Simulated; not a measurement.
# Is this Mg5CdTe6 structure stable?

It was reached by relaxing an invented guess, and it needn't be the stable form of this composition.

The calculation used DFT PBE, scalar-relativistic, plane waves, PAW. Settings of the last relaxation (12-atom cell): 420 eV, 6×6×2 k points, Gaussian smearing of 0.02 eV, no spin polarisation.

```
Mg Cd Te
1.0
     4.61981    0.00000    0.00000
     0.00000    4.61981    0.00000
     0.00000    0.00000   19.54746
Mg Cd Te
5 1 6
Direct
  0.00000 0.00000 0.83141
  0.50000 0.50000 0.66568
  0.00000 0.00000 0.50000
  0.50000 0.50000 0.33432
  0.00000 0.00000 0.16859
  0.50000 0.50000 0.00000
  0.50000 0.00000 0.58284
  0.00000 0.50000 0.41716
  0.50000 0.00000 0.25145
  0.00000 0.50000 0.08627
  0.50000 0.00000 0.91373
  0.00000 0.50000 0.74855
```

Energies over the elements count from the elements' standard structures at the same level, with no fitted energy shifts.

Task: These tests were run: energy against the elements; phonons at Γ. What do they show?

Result:

| test | result |
| --- | --- |
| energy against the elements | −0.811 eV/atom |
| phonons at Γ | lowest optical mode 29 cm⁻¹ |

It fails none of these tests. Other phases of the system weren't compared here, so this isn't yet thermodynamic stability. Phonons away from Γ weren't computed.

These runs have no spin–orbit coupling, which can matter for Te. The reference form of Te is held partly by dispersion forces, which this level lacks. The run for the phonons used a 6×6×2 k mesh.

Wall-clock times, where recorded: PBE single point (12 atoms), 2.5 s; PBE cell relaxation (12 atoms), 23 s; PBE phonon run, 13 min. They ran on 4 threads of Intel Xeon Gold 6455B (Sapphire Rapids). Launch command: `dft run input.yaml --threads 4 --pin off --max-ram 8192MiB --backend cpu --events-out ev --progress --plain --runs-dir out`. This isn't a like-for-like benchmark. The hosts were shared with other jobs. The program was a development build.
